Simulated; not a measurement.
All numbers below come from DFT PBE, scalar-relativistic, plane waves, PAW. All cells share a 420 eV cutoff and Γ-centred k meshes spaced at most about 0.3 Å⁻¹ (about 0.25 or finer for metals, 2π included). No spin polarisation in the final relaxations.

These are static total energies at zero pressure.

Two forms of Ga2TeO3 were relaxed alike.

A.

```
Ga Te O
1.0
    -2.72795    2.72795    3.65817
     2.72795   -2.72795    3.65817
     2.72795    2.72795   -3.65817
Ga Te O
2 1 3
Cartesian
  0.0000 2.7279 1.8291
  2.7279 0.0000 1.8291
  0.0000 0.0000 0.0000
  0.0000 2.7279 0.0000
  2.7279 0.0000 0.0000
  0.0000 0.0000 3.6582
```

B.

```
Ga Te O
1.0
     5.59170    0.00000    0.00000
    -2.79585    4.84256    0.00000
     0.00000    0.00000    2.79619
Ga Te O
2 1 3
Cartesian
  0.0000 3.2284 0.0000
  2.7959 1.6142 0.0000
  0.0000 0.0000 0.0000
  2.7959 0.0000 1.3981
  1.3979 2.4213 1.3981
  -1.3979 2.4213 1.3981
```

Task: Which would you expect to be lower, and how large is the difference?

Result: B is lower, by 0.92 eV/atom. A has space group I4/mmm (No. 139), 18.1 Å³/atom and no gap on its mesh; B has space group P6/mmm (No. 191), 12.6 Å³/atom and no gap. Counting O or Te atoms around Ga (for each partner element, those within 1.25 times its shortest distance or 1.15 times the sum of covalent radii, where it is the nearest in units of that sum or under 1.3; a plus sign parts groups by distance over the sum of covalent radii), A has Ga 2+4 and B has Ga 9. B holds Te–Te chains (shortest 2.80 Å); in A the shortest Te–Te distance is 5.32 Å. The denser one is the lower, and pressure would at first widen the difference. In A, Ga has 2 O at 1.83 Å, 4 O at 3.28 Å and 4 Te at 3.28 Å; around Te lie 4 O at 2.73 Å; O on a site of symmetry mmm is surrounded by 2 Ga at 1.83 Å, 2 O at 2.73 Å and 2 Te at 2.73 Å; 1 more site not described. In B, around Ga lie 6 O at 2.14 Å, 2 Ga at 2.80 Å, 3 Te at 3.23 Å and 3 Ga at 3.23 Å; around Te lie 2 Te at 2.80 Å and 12 O at 3.13 Å; O has 4 Ga at 2.14 Å, 6 O at 2.80 Å and 4 Te at 3.13 Å. Both come from invented guesses. A third cell relaxed alike, in Cmmm, lies 264 meV/atom below the lower of the two.

Spin–orbit coupling, which can matter for Te, is left out. A magnetic state wasn't ruled out in cells without spin, among them I4/mmm. Cells relaxed within their symmetry can be saddle points.

Cost: 3 of the runs behind this (PBE cell relaxation; inputs of 6 atoms) took 43 s to 1.9 min of wall time each, on one thread of AMD EPYC 7R43 (Zen 3). Launch command: `dft run input.yaml --threads 1 --pin off --max-ram 2560MiB --backend cpu --events-out ev --progress --plain --runs-dir out`. The hosts were shared, so the times are rough. The program was a development build.
